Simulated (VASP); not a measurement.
# C3ClH3 in VASP: a series of runs

One molecule, C3ClH3, is run at these levels: rev-vdW-DF2, LDA, PBEsol; tasks: single point.

Program: VASP 6.6.1. These are calculated values, not measurements. Logs are shortened: lines on timing, memory, paths and dates and some standing lists are left out, and cuts for length are marked.

## 1. The molecule as given

The cell holds a molecule in a box, 7 atoms: a = 14.544 Å, b = 15.044 Å, c = 15.544 Å, α = 90.00°, β = 90.00°, γ = 90.00°.

## 2. Single point, rev-vdW-DF2

The input, INCAR:

```
AGGAC = 0.0
ALGO = Fast
EDIFF = 1E-7
ENCUT = 400
GGA = MK
ISIF = 2
ISMEAR = 0
ISYM = 0
LASPH = True
LCHARG = False
LREAL = False
LUSE_VDW = True
LWAVE = False
NBANDS = 20
NELM = 80
PARAM1 = 0.1234
PARAM2 = 0.711357
PREC = Accurate
SIGMA = 0.01
ZAB_VDW = -1.8867
```

The input, KPOINTS:

```
k-points
0
Gamma
  1 1 1
```

The input, POSCAR:

```
H3C3Cl                                  
1.0
   14.5438257926      0.0000000000      0.0000000000
    0.0000000000     15.0438257926      0.0000000000
    0.0000000000      0.0000000000     15.5438257926
  C               Cl              H             
     3     1     3
Selective dynamics
Direct
     0.5747489788000024    0.4197757299000031    0.5307713942999968   F   F   F
     0.5194940365829439    0.4759317160596336    0.5099616349806922   T   T   T
     0.4530978380196203    0.5425098189856398    0.4852682466343077   T   T   T
     0.5070640420755060    0.6450796838036741    0.4511122269732024   T   T   T
     0.6242294279020585    0.3705885341518627    0.5490070062565697   T   T   T
     0.4077176075263048    0.5598839423940642    0.5391682950567935   T   T   T
     0.4107684839035208    0.5199255523886261    0.4310079962448125   T   T   T
```

Potentials or basis: VASP PAW PBE potentials, release 64 (C, Cl, H).

Command:

```
> cat potpaw_PBE.64/C/POTCAR potpaw_PBE.64/Cl/POTCAR potpaw_PBE.64/H/POTCAR > POTCAR
> mpirun -np 4 vasp_gam > vasp.out
```

OUTCAR:

```text
EDIFF = 1E-7
   ENCUT = 400
   GGA = MK
   ISIF = 2
   ISMEAR = 0
   ISYM = 0
   LASPH = True
   LREAL = False
   NELM = 80
   PREC = Accurate

 ion  position               nearest neighbor table
   1  0.575  0.420  0.531-   5 1.07   2 1.21
   2  0.519  0.476  0.510-   1 1.21   3 1.44
   3  0.453  0.543  0.485-   7 1.10   6 1.10   2 1.44   4 1.81
   4  0.507  0.645  0.451-   3 1.81
   5  0.624  0.371  0.549-   1 1.07
   6  0.408  0.560  0.539-   3 1.10
   7  0.411  0.520  0.431-   3 1.10

IMPORTANT INFORMATION: All symmetrisations will be switched off!
NOSYMM: (Re-)initialisation of all symmetry stuff for point group C_1.

----------------------------------------------------------------------------------------

                                     Primitive cell

  volume of cell :    3400.9080

  direct lattice vectors                    reciprocal lattice vectors
    14.543825793  0.000000000  0.000000000     0.068757699  0.000000000  0.000000000
     0.000000000 15.043825793  0.000000000     0.000000000  0.066472453  0.000000000
     0.000000000  0.000000000 15.543825793     0.000000000  0.000000000  0.064334226

  length of vectors
    14.543825793 15.043825793 15.543825793     0.068757699  0.066472453  0.064334226

  position of ions in fractional coordinates (direct lattice)
     0.574748979  0.419775730  0.530771394
     0.519494037  0.475931716  0.509961635
     0.453097838  0.542509819  0.485268247
     0.507064042  0.645079684  0.451112227
     0.624229428  0.370588534  0.549007006
     0.407717608  0.559883942  0.539168295
     0.410768484  0.519925552  0.431007996

  ion indices of the primitive-cell ions
   primitive index   ion index
                 1           1
                 2           2
                 3           3
                 4           4
                 5           5
                 6           6
                 7           7

----------------------------------------------------------------------------------------

 KPOINTS: k-points

Automatic generation of k-mesh.
 Grid dimensions read from file:
 generate k-points for:    1    1    1

 Generating k-lattice:

  Cartesian coordinates                     Fractional coordinates (reciprocal lattice)
     0.068757699  0.000000000  0.000000000     1.000000000  0.000000000  0.000000000
[... 41 lines left out ...]
   ISIF   =      2    stress and relaxation
   ISYM   =      0    0-nonsym 1-usesym 2-fastsym
   POTIM  = 0.5000    time-step for ionic-motion
   TEBEG  =    0.0;   TEEND  =   0.0 temperature during run
   PSTRESS=    0.0 pullay stress
   NELECT =      22.0000    total number of electrons
   NUPDOWN=      -1.0000    fix difference up-down
   EMIN   =  10.00;   EMAX   =-10.00  energy-range for DOS
   EFERMI =   0.00;   METHOD = LEGACY
   ISMEAR =     0;   SIGMA  =   0.01  broadening in eV -4-tet -1-fermi 0-gaus
   EFERMI_NEDOS =   21; number of points for ismear=-14 and -15
   IALGO  =     68    algorithm
   IMIX   =      4    mixing-type and parameters
     AMIX     =   0.40;   BMIX     =  1.00
     AMIX_MAG =   1.60;   BMIX_MAG =  1.00
  volume/ion in A,a.u.               =     485.84      3278.64
  Fermi-wavevector in a.u.,A,eV,Ry     =   0.305036  0.576434  1.265979  0.093047
  Thomas-Fermi vector in A             =   1.177685
   LORBIT       =      0    0 simple, 1 ext, 2 COOP (PROOUT), +10 PAW based schemes
   GGA     = MK    functional components
   LHFCALC =     F    Hartree Fock is set to
   AEXX    =    0.0000 exact exchange contribution
   IVDW_NL    =     1    kernel type
   BPARAM     = 6.3000
   IVDW    =     0    specifies the selected vdW correction
   LEPSILON=     F    determine dielectric tensor
   LRPA    =     F    only Hartree local field effects (RPA)
 non-spin polarized calculation
 RMM-DIIS sequential band-by-band and
 Gauss-broadening in eV      SIGMA  =   0.01
  energy-cutoff  :      400.00
  volume of cell :     3400.91
 maximum number of plane-waves:     30901
 NGX is ok and might be reduce to    96
   NGX = 47   NGY = 49   NGZ = 51

 number of electron      22.0000001 magnetization

 Free energy of the ion-electron system (eV)
  ---------------------------------------------------
  ext. energy  EPLUGINS =         0.00000000
  ---------------------------------------------------
  free energy    TOTEN  =       -33.10687483 eV

  energy without entropy =      -33.10687483  energy(sigma->0) =      -33.10687483

 E-fermi :  -6.7903     XC(G=0):  -0.6248

 val. band max:       -6.8753914072   @ k =   0.0000   0.0000   0.0000
 cond. band min:      -1.6761770304   @ k =   0.0000   0.0000   0.0000
 fundamental gap:      5.1992143768
 Fermi energy:        -6.7902956393

 k-point     1 :       0.0000    0.0000    0.0000
  band No.  band energies     occupation
      1     -21.6633      2.00000
      2     -19.0885      2.00000
      3     -17.2504      2.00000
      4     -13.4546      2.00000
      5     -12.0560      2.00000
      6     -11.7259      2.00000
[... 12 lines left out ...]
     19       0.3862      0.00000
     20       0.5490      0.00000

------------------------ aborting loop because EDIFF is reached ----------------------------------------

  FORCE on cell =-STRESS in cart. coord.  units (eV):
  Direction    XX          YY          ZZ          XY          YZ          ZX
  --------------------------------------------------------------------------------------
  -------------------------------------------------------------------------------------
  Total       -0.6775645     -0.7189921     -0.6577701      0.0665714      0.0289329     -0.0250640
  in kB       -0.3192025     -0.3387192     -0.3098774      0.0313620      0.0136304     -0.0118077
  external PRESSURE =      -0.3225997 kB  Pullay stress =       0.0000000 kB

 VOLUME and BASIS-vectors are now :
 -----------------------------------------------------------------------------
  energy-cutoff  :      400.00
  volume of cell :     3400.91
      direct lattice vectors                 reciprocal lattice vectors
    14.543825793  0.000000000  0.000000000     0.068757699  0.000000000  0.000000000
     0.000000000 15.043825793  0.000000000     0.000000000  0.066472453  0.000000000
     0.000000000  0.000000000 15.543825793     0.000000000  0.000000000  0.064334226

 POSITION                                       TOTAL-FORCE (eV/Angst)
 -----------------------------------------------------------------------------------
      8.35905      6.31503      8.25022        -0.094520      0.127259     -0.048336
      7.55543      7.15983      7.92675         0.118904     -0.089618      0.034655
      6.58978      8.16142      7.54293         0.002598     -0.063955      0.024975
      7.37465      9.70447      7.01201         0.028690      0.026496     -0.009088
      9.07868      5.57507      8.53367        -0.009759     -0.011334      0.004007
      5.92977      8.42280      8.38074        -0.023958      0.018680      0.033731
      5.97415      7.82167      6.69951        -0.021954     -0.007527     -0.039944
 -----------------------------------------------------------------------------------
    total drift:                                0.000044     -0.000840     -0.000318

  FREE ENERGIE OF THE ION-ELECTRON SYSTEM (eV)
  ---------------------------------------------------
  free  energy   TOTEN  =       -33.1068748336 eV

  energy  without entropy=      -33.1068748336  energy(sigma->0) =      -33.10687483

Total vdW correction in eV:      4.5413216
```

It took 11 min on 4 MPI ranks of Intel Xeon 6975P-C (Granite Rapids), shared host; peak memory 1.7 GiB.

What came out:

```yaml
Free_energy: -33.1069 eV
Largest_force: 0.166 eV/Å
Gap_between_the_frontier_levels: 5.20 eV
```

Forces on the atoms (eV/Å):
```
C   -0.095  0.127 -0.048
C    0.119 -0.090  0.035
C    0.003 -0.064  0.025
Cl   0.029  0.026 -0.009
H   -0.010 -0.011  0.004
H   -0.024  0.019  0.034
H   -0.022 -0.008 -0.040
```

Levels at points of the mesh, in eV from the valence-band top:
| k point | band 9 | band 10 | band 11 | band 12 | band 13 | band 14 |
| --- | --- | --- | --- | --- | --- | --- |
| (0.00, 0.00, 0.00) | -0.57 | -0.15 | 0.00 | 5.20 | 6.02 | 6.32 |

Caveat: the cutoff is under 1.25 times the usual one of these potentials, so pressure, stress and relaxed cells hold a basis-set (Pulay) error; the standard files for N, O and F lose accuracy on very short bonds; the PAW data sets were made with another functional, which shifts forces and pressure a little.

## 3. Single point, LDA

The input, INCAR:

```
ALGO = Fast
EDIFF = 1E-7
ENCUT = 400
GGA = CA
ISIF = 2
ISMEAR = 0
ISYM = 0
LASPH = True
LCHARG = False
LREAL = False
LWAVE = False
NBANDS = 20
NELM = 80
PREC = Accurate
SIGMA = 0.01
```

KPOINTS is that of step 2.

POSCAR is that of step 2.

Potentials or basis: VASP PAW LDA potentials, release 64 (C, Cl, H).

Command:

```
> cat potpaw_LDA.64/C/POTCAR potpaw_LDA.64/Cl/POTCAR potpaw_LDA.64/H/POTCAR > POTCAR
> mpirun -np 4 vasp_gam > vasp.out
```

Run time: 34 s. Hardware: 4 MPI ranks of Intel Xeon 6975P-C (Granite Rapids), shared host; peak memory 0.57 GiB.

It converged, with:

```
Free energy                     : -40.4873 eV
Largest force                   : 0.733 eV/Å
Gap between the frontier levels : 5.14 eV
```

Forces on the atoms (eV/Å):
```
C   -0.476  0.521 -0.199
C    0.051  0.014 -0.004
C    0.620  0.012  0.014
Cl  -0.190 -0.433  0.150
H    0.104 -0.128  0.048
H   -0.057  0.039  0.087
H   -0.052 -0.026 -0.096
```

Levels at points of the mesh, in eV from the valence-band top:
| k point | band 9 | band 10 | band 11 | band 12 | band 13 | band 14 |
| --- | --- | --- | --- | --- | --- | --- |
| (0.00, 0.00, 0.00) | -0.60 | -0.19 | 0.00 | 5.14 | 6.32 | 6.35 |

Caveat: the cutoff is under 1.25 times the usual one of these potentials, so pressure, stress and relaxed cells hold a basis-set (Pulay) error; the standard files for N, O and F lose accuracy on very short bonds.

## 4. Single point, PBEsol

Changes to INCAR since step 3:

```diff
@@ -3,3 +3,3 @@
 ENCUT = 400
-GGA = CA
+GGA = PS
 ISIF = 2
```

KPOINTS is that of step 3.

POSCAR is that of step 3.

Potentials or basis: VASP PAW PBE potentials, release 64 (C, Cl, H).

Command:

```
> cat potpaw_PBE.64/C/POTCAR potpaw_PBE.64/Cl/POTCAR potpaw_PBE.64/H/POTCAR > POTCAR
> mpirun -np 4 vasp_gam > vasp.out
```

It took 48 s on 4 MPI ranks of Intel Xeon 6975P-C (Granite Rapids), shared host; peak memory 0.66 GiB.

Results (log left out):

```yaml
Free_energy: -38.9250 eV
Largest_force: 0.327 eV/Å
Gap_between_the_frontier_levels: 5.20 eV
```

Forces on the atoms (eV/Å):
```
C   -0.078  0.099 -0.038
C   -0.095  0.146 -0.055
C    0.313  0.092 -0.023
Cl  -0.103 -0.229  0.079
H    0.088 -0.112  0.043
H   -0.064  0.036  0.091
H   -0.059 -0.032 -0.097
```

Levels at points of the mesh, in eV from the valence-band top:
```
           k point  band 8  band 9  band 10  band 11  band 12  band 13  band 14  band 15
(0.00, 0.00, 0.00)   -0.67   -0.60    -0.17     0.00     5.20     6.26     6.38     6.87
```

Caveat: the cutoff is under 1.25 times the usual one of these potentials, so pressure, stress and relaxed cells hold a basis-set (Pulay) error; the standard files for N, O and F lose accuracy on very short bonds; the PAW data sets were made with another functional, which shifts forces and pressure a little.

## 5. Summary

```csv
level,potentials or basis,gap on the mesh (eV),largest force (eV/Å)
rev-vdW-DF2,"VASP PAW PBE potentials, release 64 (C, Cl, H)",5.20,0.17
LDA,"VASP PAW LDA potentials, release 64 (C, Cl, H)",5.14,0.73
PBEsol,"VASP PAW PBE potentials, release 64 (C, Cl, H)",5.20,0.33
```

Alike in all rows: task single point; no spin polarisation; cell as given; k mesh 1 × 1 × 1; cutoff (eV) 400; smearing gaussian 0.01 eV.

Caveats: the cutoff is under 1.25 times the usual one of these potentials, so pressure, stress and relaxed cells hold a basis-set (Pulay) error; the standard files for N, O and F lose accuracy on very short bonds; the PAW data sets were made with another functional, which shifts forces and pressure a little (some runs).

Absolute energies hang on the potentials; compare differences alone.
